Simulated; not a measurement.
Computed properties of Bi (buckled honeycomb monolayer)

All numbers come from an electronic-structure code. All values are calculated for a non-magnetic cell, which may be hypothetical.

The cell is Bi (buckled honeycomb monolayer); cell and atoms were relaxed with r2SCAN. In-plane lattice: a = 4.315 Å, b = 4.315 Å, γ = 120.0°; thickness between the outer nuclei 1.71 Å. Around Bi lie 3 Bi at 3.02 Å.

Relaxed lattice by functional, symmetry kept:
```json
{"functional": "PBE", "k mesh": "6×6×1", "a (Å)": "4.350", "thickness (Å)": "1.72"}
{"functional": "r2SCAN", "k mesh": "6×6×1", "a (Å)": "4.315", "thickness (Å)": "1.71"}
{"functional": "PBEsol", "k mesh": "6×6×1", "a (Å)": "4.265", "thickness (Å)": "1.72"}
{"functional": "LDA", "k mesh": "6×6×1", "a (Å)": "4.227", "thickness (Å)": "1.70"}
{"functional": "HSE06", "k mesh": "6×6×1", "a (Å)": "4.299", "thickness (Å)": "1.70"}
```

Gaps on the r2SCAN cell, each the least over its mesh and the special points:
```tsv
level	k mesh	gap (eV)	kind	edges	least direct gap (eV)
LDA	12×12×1	0.54	direct	Γ	0.54
PBE	12×12×1	0.60	direct	Γ	0.60
PBE+SOC	12×12×1	0.57	indirect	Γ–M (0.17) → Γ	0.65
r2SCAN	12×12×1	0.88	direct	Γ	0.88
r2SCANh	6×6×1	1.22	direct	Γ	1.22
HSE06	6×6×1	1.03	direct	Γ	1.03
HSE06+SOC	6×6×1	0.61	direct	Γ	0.61
PBE0	6×6×1	1.59	direct	Γ	1.59
Hartree-Fock	6×6×1	5.07	direct	Γ	5.07
```
PBE, PBE+SOC, HSE06+SOC: smearing of 0.02 eV; the others have fixed occupations.
Wave cutoffs: 420 eV, 500 eV (r2SCAN, r2SCANh).

HSE06 gives a direct gap of 1.03 eV at Γ. Spin-orbit coupling changes the PBE gap by -0.03 eV, to 0.57 eV, and turns it indirect. Spin-orbit coupling changes the HSE06 gap by -0.42 eV, to 0.61 eV.

r2SCAN covers 65 % of the step from PBE to HSE06. For gaps to 0.1 eV, spin-orbit coupling (up to 0.42 eV here) has to be included. The levels disagree on the kind of gap: direct with LDA, PBE, r2SCAN, r2SCANh, HSE06, HSE06+SOC, PBE0, Hartree-Fock; indirect with PBE+SOC.

Only the levels marked +SOC include spin-orbit coupling.

The meshes of the hybrids are coarse, so their gaps aren't converged to the digits shown.

Cost: 14 timed runs behind this (inputs of 2 atoms) took 6.7 s to 2.8 min of wall time each (median 25 s), on 2 threads of AMD EPYC 7R13 (Zen 3), plus one NVIDIA H100 GPU for 11 of the runs. Among them: LDA single point, 6.7 s on 2 threads; PBEsol relaxation, 13 s on one NVIDIA H100 GPU, with 2 threads; PBE relaxation, 22 s on one NVIDIA H100 GPU, with 2 threads; r2SCAN relaxation, 29 s on one NVIDIA H100 GPU, with 2 threads; HSE06 single point, 56 s on one NVIDIA H100 GPU, with 2 threads; HSE06 relaxation, 2.8 min on one NVIDIA H100 GPU, with 2 threads. The times give a sense of scale, and aren't a controlled comparison. The hosts were shared, and the program was a development build.
